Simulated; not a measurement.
# Relaxing sodium (diamond)

Method: DFT, r2SCAN, plane waves (500 eV) with PAW, scalar-relativistic. The PAW files were generated under PBE, with cores re-solved for the functional.

k-point mesh 8×8×8, Fermi-Dirac smearing 0.1 eV, no spin polarisation. Cell and atoms relax.

Starting structure:

```yaml
crystal:
  lattice:
    - [0.0, 3.7061924832, 3.7061924832]
    - [3.7061924832, 0.0, 3.7061924832]
    - [3.7061924832, 3.7061924832, 0.0]
  atoms:
    - { symbol: Na, position: [0.125, 0.125, 0.125] }
    - { symbol: Na, position: [0.875, 0.875, 0.875] }
hamiltonian:
  xc: r2scan
  pseudopotentials:
    kind: paw
    paw:
      Na: "pseudopotentials/Na.paw"
basis:
  ecutwfc: 500
  fft_grid_basis: typed
kpoints:
  mp_grid: { grid: [8, 8, 8], shift: [0, 0, 0] }
magnetization:
  spin_polarized: false
scf:
  occupations: { method: fermi_dirac, width: 0.1 }
relax:
  max_steps: 60
  f_tol: 0.01
  cell: {}
```

Task: The pressure at the start is 0.2 GPa. By how much does the volume change?

Result: From 50.91 to 55.52 Å³ per atom, 9.1 %. The final cell has a = 7.630 Å.

Task: How much energy does the relaxation gain?

Result: 3.2 meV per atom.

Path of the relaxation (the plane waves are chosen anew near the end, which can shift the energy a little):

```csv
step,E − E(final) (meV/atom),V (Å³/atom),P (GPa),max force (eV/Å)
0,3.20,50.908,0.22,0.000
1,2.61,51.369,0.20,0.000
2,0.25,55.522,0.00,0.000
3,0.00,55.522,0.00,0.000
```

Cost: the r2SCAN relaxation behind this (2 atoms in its input) took 38 s of wall time on one thread of Intel Xeon Platinum 8259CL (Skylake/Cascade Lake). Command: `dft run input.yaml --threads 1 --pin off --max-ram 3584MiB --backend cpu --events-out ev --progress --plain --runs-dir out`. The host was shared, and the program was a development build.
